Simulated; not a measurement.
Input and output for CdAu: DFT, PBE, all-electron LAPW, non-relativistic. This run: no relativity, cell and atoms relaxed.

The cell comes from a relaxation on PAW files under the same functional, begun from a database entry that needn't be the ground state.

Command: `dft run input.yaml --threads 1 --pin off --max-ram 2048MiB --backend cpu --events-out ev --progress --plain --runs-dir out` It took 2.1 min on 1 thread of Arm Neoverse V1, on a shared host, peak memory 0.54 GiB.

```yaml
crystal:
  lattice:
    - [3.3886227716, 0.0, 0.0]
    - [0.0, 3.3886227716, 0.0]
    - [0.0, 0.0, 3.3886227716]
  atoms:
    - { symbol: Cd, position: [0.5, 0.5, 0.5] }
    - { symbol: Au, position: [0.0, 0.0, 0.0] }
kpoints:
  mp_grid: { grid: [12, 12, 12] }
scf:
  occupations: { method: fermi_dirac, width: 0.05 }
hamiltonian:
  xc: pbe
  pseudopotentials:
    kind: all_electron
    lapw: { basis_error: 0.0005 }
    relativity: none
output:
  forces: true
  stress: true
  eigenvalues: true
relax:
  f_tol: 0.005
  max_steps: 20
  cell: {}
```

Output:

```
The last accepted step is kept in <dir> (removed where the run ends without a failure and the disk answers)
LAPW: plane waves up to 8.441 Å⁻¹, error target 5.0e-4 eV per atom; Cd in spheres of 1.415 Å, 20 of its electrons in bands, Dirac shells []; Au in spheres of 1.431 Å, 43 of its electrons in bands, Dirac shells [] (how accurate: hamiltonian.pseudopotentials.lapw.basis_error, Limitations)
Engine: dft
Pseudopotentials: kind: all_electron
Pseudopotential: Cd, LAPW, valence charge 20, lapw/all_electron/none/Cd, Schrödinger's equation, point nucleus
Pseudopotential: Au, LAPW, valence charge 43, lapw/all_electron/none/Au, Schrödinger's equation, point nucleus
Functional definition: PBE
  parameter kappa = 0.804
  parameter beta = 0.06672455060314922
  exchange = pbe_x(kappa = kappa, mu = beta*pi^2/3)
  correlation = pbe_c(beta = beta)
Crystal: 2 atoms, lattice volume = 38.911 Å³
Basis set: ecut = 271.4351428952489 eV, 389 PW (Γ), exchange–correlation at level 2
Bands: 38, of which v1, the nominal top of the filled ones, is band 32 counted from 1 (31 counted from 0)
Symmetry: 48 space group operations
Space group: Pm-3m (ITA 221), of the structure as read, at distance tolerance 3.4e-5 Å
k-points: 84 of 1728
Non-local potential: Cd, projectors of the file, none
Non-local potential: Au, projectors of the file, none
Initial density: superposition of atomic densities (chi_scale 0.1, normalization cell, long waves kept (reshape's long-wave potential 0.00 eV rms))
Initial wavefunctions: plane waves of lowest kinetic energy (no species holds an atomic orbital)
Functional: x = pbe(κ = 0.804, μ = 0.2195149727645171), c = pbe(β = 0.06672455060314922)
iter 1 solved again at ethr=2.27e-4 eV; its pass at ethr=1.00e-1 eV (dr2=1.43e-1 eV) is discarded
SCF iter   1: F=—  HF=-635013.773418 eV  |F-HF|=—  |Δ(HF+E_count)|=         —  Δρ=2.14e-2  dr2=1.43e-1  ethr=2.27e-4  ⟨swp⟩=3.0  Hψ=20249  notcnv=0
preconditioner: auto → Kerker (q_TF=auto, 2.956 Å⁻¹)  [metal: Δε(μ)=0.067 eV  Ē_g=14.787 eV  σ=0.050 eV  W_gap=0.31  n_scr=18 (ndim 8)  ℏωp=28.5 eV  f_vac=0.000  D(μ)=0.58/eV (n_scr^D=0)]
SCF iter   2: F=—  HF=-635013.505057 eV  |F-HF|=—  |Δ(HF+E_count)|=   2.68e-1  Δρ=8.84e-3  dr2=3.57e-2  ethr=2.27e-4  ⟨swp⟩=2.1  Hψ=9659  notcnv=0
SCF iter   3: F=—  HF=-635013.479667 eV  |F-HF|=—  |Δ(HF+E_count)|=   2.54e-2  Δρ=7.86e-3  dr2=2.51e-2  ethr=5.67e-5  ⟨swp⟩=2.0  Hψ=9185  notcnv=0
SCF iter   4: F=—  HF=-635013.478642 eV  |F-HF|=—  |Δ(HF+E_count)|=   1.02e-3  Δρ=4.39e-3  dr2=9.47e-3  ethr=3.98e-5  ⟨swp⟩=2.0  Hψ=8824  notcnv=0
SCF iter   5: F=—  HF=-635013.477903 eV  |F-HF|=—  |Δ(HF+E_count)|=   7.39e-4  Δρ=1.97e-3  dr2=2.04e-3  ethr=1.50e-5  ⟨swp⟩=2.0  Hψ=9029  notcnv=0
SCF iter   6: F=—  HF=-635013.478267 eV  |F-HF|=—  |Δ(HF+E_count)|=   3.64e-4  Δρ=7.92e-4  dr2=3.62e-4  ethr=3.24e-6  ⟨swp⟩=2.0  Hψ=9108  notcnv=0
iter 7 solved again at ethr=4.02e-8 eV; its pass at ethr=5.75e-7 eV (dr2=2.53e-5 eV) is discarded
SCF iter   7: F=—  HF=-635013.478154 eV  |F-HF|=—  |Δ(HF+E_count)|=   1.14e-4  Δρ=2.87e-4  dr2=2.53e-5  ethr=4.02e-8  ⟨swp⟩=2.0  Hψ=15620  notcnv=0
SCF iter   8: F=—  HF=-635013.478161 eV  |F-HF|=—  |Δ(HF+E_count)|=   7.52e-6  Δρ=7.58e-5  dr2=3.70e-6  ethr=4.02e-8  ⟨swp⟩=2.0  Hψ=9108  notcnv=0
SCF iter   9: F=—  HF=-635013.478162 eV  |F-HF|=—  |Δ(HF+E_count)|=   4.31e-8  Δρ=2.80e-5  dr2=6.37e-7  ethr=5.88e-9  ⟨swp⟩=2.1  Hψ=9125  notcnv=0
SCF iter  10: F=-635013.478161 eV  HF=-635013.478161 eV  |F-HF|=3.43e-8  |Δ(HF+E_count)|=   5.61e-8  Δρ=9.39e-6  dr2=6.01e-8  ethr=1.01e-9  ⟨swp⟩=2.0  Hψ=9108  notcnv=0
SCF 1 converged in 10 iterations: F = -635013.478161 eV  dr2 = 6.01e-8
relax step   1: F+E_penalty+E_count = -635013.47816145 eV  Δ(F+E_penalty+E_count) = +0.000e0 eV  max|allowed force component| = 8.053e-30 eV/Å  Δτ_max = 0.0000 Å  P = +11.081 GPa  Ω = 38.911 Å³  (10 SCF iters, accepted)
Crystal: 2 atoms, lattice volume = 44.883 Å³
Basis set: ecut = 246.78691423179478 eV, 389 PW (Γ), exchange–correlation at level 2
Initial density: handed on by an earlier stage of this run
Initial wavefunctions: those handed on with the density
iter 1 solved again at ethr=9.53e-6 eV; its pass at ethr=1.00e-1 eV (dr2=6.01e-3 eV) is discarded
SCF iter   1: F=—  HF=-635013.632153 eV  |F-HF|=—  |Δ(HF+E_count)|=         —  Δρ=2.51e-3  dr2=6.02e-3  ethr=9.53e-6  ⟨swp⟩=4.1  Hψ=16720  notcnv=0
preconditioner: auto → Resta (q_TF=auto, 2.887 Å⁻¹)  ε∞=4.5  [insulator: Δε(μ)=0.143 eV  Ē_g=14.159 eV  σ=0.050 eV  W_gap=0.59  n_scr=18 (ndim 8)  ℏωp=26.6 eV  f_vac=0.000  D(μ)=0.50/eV (n_scr^D=0)  ε∞_Penn≈4.5]
SCF iter   2: F=—  HF=-635013.629011 eV  |F-HF|=—  |Δ(HF+E_count)|=   3.14e-3  Δρ=1.04e-3  dr2=1.20e-3  ethr=9.53e-6  ⟨swp⟩=2.0  Hψ=9183  notcnv=0
SCF iter   3: F=—  HF=-635013.628664 eV  |F-HF|=—  |Δ(HF+E_count)|=   3.47e-4  Δρ=8.88e-4  dr2=8.72e-4  ethr=1.91e-6  ⟨swp⟩=2.0  Hψ=9151  notcnv=0
iter 4 solved again at ethr=1.28e-7 eV; its pass at ethr=1.38e-6 eV (dr2=8.03e-5 eV) is discarded
SCF iter   4: F=—  HF=-635013.628370 eV  |F-HF|=—  |Δ(HF+E_count)|=   2.94e-4  Δρ=2.60e-4  dr2=8.03e-5  ethr=1.28e-7  ⟨swp⟩=2.0  Hψ=15295  notcnv=0
SCF iter   5: F=—  HF=-635013.628373 eV  |F-HF|=—  |Δ(HF+E_count)|=   3.52e-6  Δρ=8.00e-5  dr2=6.12e-6  ethr=1.27e-7  ⟨swp⟩=2.0  Hψ=9183  notcnv=0
[... lines left out ...]
SCF 4 converged in 5 iterations: F = -635013.631772 eV  dr2 = 1.14e-8
relax step   4: F+E_penalty+E_count = -635013.63177229 eV  Δ(F+E_penalty+E_count) = -2.230e-4 eV  max|allowed force component| = 1.972e-31 eV/Å  Δτ_max = 0.0000 Å  P = +0.016 GPa  Ω = 43.985 Å³  (5 SCF iters, accepted)
iter 1 solved again at ethr=1.04e-11 eV; its pass at ethr=1.00e-1 eV (dr2=6.56e-9 eV) is discarded
SCF iter   1: F=—  HF=-635013.631773 eV  |F-HF|=—  |Δ(HF+E_count)|=         —  Δρ=2.35e-6  dr2=5.50e-9  ethr=1.13e-11 (applied; sched 1.04e-11)  ⟨swp⟩=7.2  Hψ=21637  notcnv=0  reapply=14
preconditioner: auto → Resta (q_TF=auto, 2.897 Å⁻¹)  ε∞=4.5  [insulator: Δε(μ)=0.143 eV  Ē_g=14.287 eV  σ=0.050 eV  W_gap=0.58  n_scr=18 (ndim 8)  ℏωp=26.9 eV  f_vac=0.000  D(μ)=0.50/eV (n_scr^D=0)  ε∞_Penn≈4.5]
SCF iter   2: F=-635013.631773 eV  HF=-635013.631773 eV  |F-HF|=1.51e-9  |Δ(HF+E_count)|=   1.28e-9  Δρ=1.52e-6  dr2=2.54e-9  ethr=8.73e-12  ⟨swp⟩=3.0  Hψ=9381  notcnv=0
SCF 5 converged in 2 iterations: F = -635013.631773 eV  dr2 = 2.54e-9
relax step   5: F+E_penalty+E_count = -635013.63177312 eV  Δ(F+E_penalty+E_count) = -8.314e-7 eV  max|allowed force component| = 2.465e-31 eV/Å  Δτ_max = 0.0000 Å  P = +0.016 GPa  Ω = 43.985 Å³  stress off target by 1.58e-2 GPa  SCF on the basis re-selected at this cell (its energy is not comparable with the rows above)  (2 SCF iters)
basis re-selected at this cell: Δ(F+E_penalty+E_count) = -8.314e-7 eV, ΔP = -0.000 GPa vs the last step (what re-selecting the basis moved, after the strain that the cell walked since its last selection, with what the two solves' SCF thresholds leave and, on support functions, any second-order correction that the steps lacked; it is no measure of the basis error at this ecutwfc). This SCF's stress stands 1.58e-2 GPa from its target on what of the cell is left free (relax.cell.stress_tol is 5.00e-2 GPa) and its largest allowed force component is 2.47e-31 eV/Å (relax.f_tol is 5.00e-3 eV/Å): within both
SCF converged after 2 iterations
Free energy (F): -635013.631773 eV
Harris-Foulkes:  -635013.631773 eV  (|F-HF|=1.51e-9)
Internal energy: -635013.627400 eV  (E = F + TS)
E sigma→0 (E₀):  -635013.629587 eV
Entropy (-TS):   -0.004373 eV (-2.186 meV/atom)
Fermi energy:    17.585626 eV
--- Per-component energies (eV) ---
  E_band       = -4636.353090
  E_kinetic    = 634831.918683
  E_xc         = -13408.929915
  E_electrostatic = -1256436.616168  (all electrons and nuclei)
  E_smearing   = -0.004373  (= −TS)
  E_closure    = 0.000000  (closes the sum)
  E_atoms      = -635010.015930  (free atoms, spherical and without spin; not in F)
  Σ components = -635013.631773   (vs F -635013.631773, Δ=0.00e0)
  Basis errors (estimates in eV, not in F): energy 1.2e-4 per atom: plane waves 1.1e-4 (6.0e-5 summed), levels above the bands 3.5e-96, relativity 0.0e0, radial functions 7.2e-6, core shells 7.4e-8; eigenvalues (radial functions only) 1.2e-6; not estimated: angular momenta, meshes, grids; target (lapw.basis_error) 5.0e-4; muffin-tin radii Cd 1.475 Å, Au 1.491 Å
--- Forces (eV/Å), atoms counted from 1 ---
  atom   1  Cd     0.00000000     0.00000000    -0.00000000
  atom   2  Au    -0.00000000     0.00000000     0.00000000
  max |Σ_I F_I| component: 9.24e-31 eV/Å
--- Stress (GPa, compression-positive) ---
        0.015818      -0.000000      -0.000000
       -0.000000       0.015818       0.000000
       -0.000000       0.000000       0.015818
  P = ⅓ Tr σ = 0.0158 GPa (0.158 kbar)
--- Band table (eV; the first three rows and the last of 84) ---
  k-point 0: bands = ["-309.7303", "-309.7303", "-309.7303", "-309.7208", "-309.7208", "-77.1920", "-74.0195", "-74.0130", "-74.0130", "-74.0130", "-74.0078", "-74.0078", "-74.0078", "-64.0476", "-44.3629", "-44.3629", "-44.3629", "-33.7605", "-33.7605", "-33.7605", "7.7745", "7.7745", "8.1919", "8.1919", "8.1919", "10.0314", "11.9853", "11.9853", "12.8784", "12.8784", "12.8784", "22.0901", "22.0901", "22.0901", "26.6262", "27.2268", "27.2268", "32.2830"]
  k-point 1: bands = ["-309.7303", "-309.7303", "-309.7303", "-309.7208", "-309.7208", "-77.1920", "-74.0195", "-74.0130", "-74.0130", "-74.0130", "-74.0078", "-74.0078", "-74.0078", "-64.0476", "-44.3631", "-44.3629", "-44.3629", "-33.7615", "-33.7605", "-33.7605", "7.7829", "7.7995", "8.1868", "8.1868", "8.1968", "10.1253", "11.9779", "12.0139", "12.8362", "12.8362", "12.8714", "21.3627", "22.2561", "22.2561", "26.8189", "27.2261", "27.8908", "31.9868"]
  k-point 2: bands = ["-309.7303", "-309.7303", "-309.7303", "-309.7208", "-309.7208", "-77.1919", "-74.0195", "-74.0130", "-74.0130", "-74.0130", "-74.0078", "-74.0078", "-74.0078", "-64.0474", "-44.3639", "-44.3628", "-44.3628", "-33.7643", "-33.7603", "-33.7603", "7.8058", "7.8675", "8.1729", "8.1729", "8.2101", "10.4002", "11.9576", "12.1000", "12.7246", "12.7246", "12.8524", "19.9089", "22.7377", "22.7377", "26.8902", "27.2244", "29.6740", "31.3503"]
  k-point 83: bands = ["-309.7303", "-309.7303", "-309.7303", "-309.7208", "-309.7208", "-77.1914", "-74.0195", "-74.0130", "-74.0130", "-74.0130", "-74.0078", "-74.0078", "-74.0078", "-64.0454", "-44.3663", "-44.3663", "-44.3663", "-33.7731", "-33.7731", "-33.7731", "7.9219", "7.9219", "7.9219", "8.4489", "8.4489", "11.6211", "11.6211", "11.6211", "13.2054", "13.2054", "19.8276", "21.1486", "21.1486", "21.1486", "21.5658", "21.5658", "21.5658", "22.1721"]
--- Relaxed structure (4 steps of the walk, 4 accepted, 1 SCFs on fresh bases) ---
  F+E_penalty+E_count = -635013.63177312 eV   max|allowed force component| = 2.465e-31 eV/Å   (the final SCF, on the basis selected at the relaxed cell)
  cell:  # Å, volume = 43.9847 Å³
    - [3.529938840096283, -4.012354050806741e-33, -1.0271626370065257e-33]
    - [-4.012354050806741e-33, 3.529938840096283, 1.6049416203226965e-35]
    - [-5.1358131850326295e-34, 1.6049416203226965e-35, 3.529938840096283]
  atoms:
    - { symbol: Cd, position: [0.5, 0.5, 0.5] }
    - { symbol: Au, position: [1.0360580185798526e-36, -5.3282983812649715e-36, -1.060075438455426e-48] }
```

Next run (spin-orbit coupling on), as changes to the input before:

```diff
   mp_grid: { grid: [12, 12, 12] }
+  band_path:
+    path:
+      - [0.0, 0.0, 0.0]
+      - [0.0, 0.5, 0.0]
+      - [0.5, 0.5, 0.0]
+      - [0.0, 0.0, 0.0]
+      - [0.5, 0.5, 0.5]
+      - [0.0, 0.5, 0.0]
+      - [0.5, 0.5, 0.5]
+      - [0.5, 0.5, 0.0]
+    npoints: 8
 scf:
   xc: pbe
-  pseudopotentials:
-    kind: all_electron
-    lapw: { basis_error: 0.0005 }
-    relativity: none
+  pseudopotentials: { kind: all_electron, lapw: { basis_error: 0.0005 } }
 output:
   eigenvalues: true
-relax:
-  f_tol: 0.005
-  max_steps: 20
-  cell: {}
+magnetization:
+  noncollinear: true
+  spin_orbit: true
```

Command: `dft run input.yaml --threads 1 --pin off --max-ram 2048MiB --backend cpu --events-out ev --progress --plain --runs-dir out` It took 8.1 min on 1 thread of Arm Neoverse V1 (shared host), peak memory 1 GiB.

Results part of the output:

```
SCF 1 converged in 11 iterations: F = -670485.991355 eV  dr2 = 1.44e-8
the search or the solves at the SCF's close seem to have found levels that the self-consistency loop had missed (the run counts 1). By its estimate they hold under 1e-12 electrons; where the run keeps them, the occupations were computed again with them
NSCF: frozen V_eff on 57 k-points
SCF converged after 11 iterations
Magnetization: |M| = 0.0000 μB,  M = (+0.0000, +0.0000, +0.0000) μB
[... lines left out ...]
--- Band table (eV; the first three rows and the last of 84) ---
  k-point 0: bands = ["-313.7901", "-313.7901", "-313.7901", "-313.7901", "-295.7068", "-295.7068", "-295.6980", "-295.6980", "-295.6980", "-295.6980", "-85.8352", "-85.8352", "-83.0300", "-83.0300", "-60.8875", "-60.8875", "-60.8780", "-60.8780", "-60.8780", "-60.8780", "-57.0776", "-57.0776", "-57.0688", "-57.0688", "-57.0688", "-57.0688", "-57.0635", "-57.0635", "-49.5766", "-49.5766", "-48.1343", "-48.1343", "-42.3106", "-42.3106", "-42.3106", "-42.3106", "-33.0432", "-33.0432", "-33.0432", "-33.0432", "10.3181", "10.3181", "10.3181", "10.3181", "10.4989", "10.4989", "11.0782", "11.0782", "11.0782", "11.0782", "11.3860", "11.3860", "14.5500", "14.5500", "14.5500", "14.5500", "16.1723", "16.1723", "16.1723", "16.1723", "16.7927", "16.7927", "23.4851", "23.4851", "24.8301", "24.8301", "24.8301", "24.8301", "27.3048", "27.3048", "31.1675", "31.1675", "31.1675", "31.1675", "35.3805", "35.3805"]
  k-point 1: bands = ["-313.7901", "-313.7901", "-313.7901", "-313.7901", "-295.7068", "-295.7068", "-295.6980", "-295.6980", "-295.6980", "-295.6980", "-85.8352", "-85.8352", "-83.0300", "-83.0300", "-60.8875", "-60.8875", "-60.8780", "-60.8780", "-60.8780", "-60.8780", "-57.0776", "-57.0776", "-57.0688", "-57.0688", "-57.0688", "-57.0688", "-57.0635", "-57.0635", "-49.5767", "-49.5767", "-48.1344", "-48.1344", "-42.3109", "-42.3109", "-42.3106", "-42.3106", "-33.0442", "-33.0442", "-33.0431", "-33.0431", "10.3290", "10.3290", "10.3434", "10.3434", "10.6075", "10.6075", "11.0803", "11.0803", "11.0858", "11.0858", "11.3837", "11.3837", "14.5290", "14.5290", "14.5580", "14.5580", "16.1248", "16.1248", "16.1466", "16.1466", "16.7399", "16.7399", "23.1583", "23.1583", "24.4158", "24.4158", "25.0396", "25.0396", "27.9323", "27.9323", "31.1339", "31.1339", "31.6152", "31.6152", "35.1740", "35.1740"]
  k-point 2: bands = ["-313.7901", "-313.7901", "-313.7901", "-313.7901", "-295.7068", "-295.7068", "-295.6980", "-295.6980", "-295.6980", "-295.6980", "-85.8352", "-85.8352", "-83.0299", "-83.0299", "-60.8875", "-60.8875", "-60.8780", "-60.8780", "-60.8780", "-60.8780", "-57.0776", "-57.0776", "-57.0688", "-57.0688", "-57.0688", "-57.0688", "-57.0636", "-57.0636", "-49.5769", "-49.5769", "-48.1347", "-48.1347", "-42.3118", "-42.3118", "-42.3105", "-42.3105", "-33.0468", "-33.0468", "-33.0429", "-33.0429", "10.3585", "10.3585", "10.4061", "10.4061", "10.9247", "10.9247", "11.0972", "11.0972", "11.1059", "11.1059", "11.3792", "11.3792", "14.4705", "14.4705", "14.5732", "14.5732", "16.0107", "16.0107", "16.0689", "16.0689", "16.6133", "16.6133", "21.7570", "21.7570", "24.7476", "24.7476", "25.6380", "25.6380", "28.5893", "28.5893", "31.0374", "31.0374", "33.0210", "33.0210", "34.7164", "34.7164"]
  k-point 83: bands = ["-313.7901", "-313.7901", "-313.7901", "-313.7901", "-295.7068", "-295.7068", "-295.6980", "-295.6980", "-295.6980", "-295.6980", "-85.8344", "-85.8344", "-83.0293", "-83.0293", "-60.8875", "-60.8875", "-60.8780", "-60.8780", "-60.8780", "-60.8780", "-57.0776", "-57.0776", "-57.0688", "-57.0688", "-57.0688", "-57.0688", "-57.0636", "-57.0636", "-49.5811", "-49.5811", "-48.1384", "-48.1384", "-42.3166", "-42.3166", "-42.3166", "-42.3166", "-33.0620", "-33.0620", "-33.0620", "-33.0620", "10.4592", "10.4592", "10.4592", "10.4592", "10.8833", "10.8833", "11.5840", "11.5840", "11.5840", "11.5840", "13.8469", "13.8469", "13.8469", "13.8469", "14.6521", "14.6521", "16.6985", "16.6985", "16.6985", "16.6985", "21.4467", "21.4467", "21.7846", "21.7846", "22.5996", "22.5996", "23.9385", "23.9385", "23.9385", "23.9385", "24.8709", "24.8709", "24.8709", "24.8709", "24.8802", "24.8802"]
```
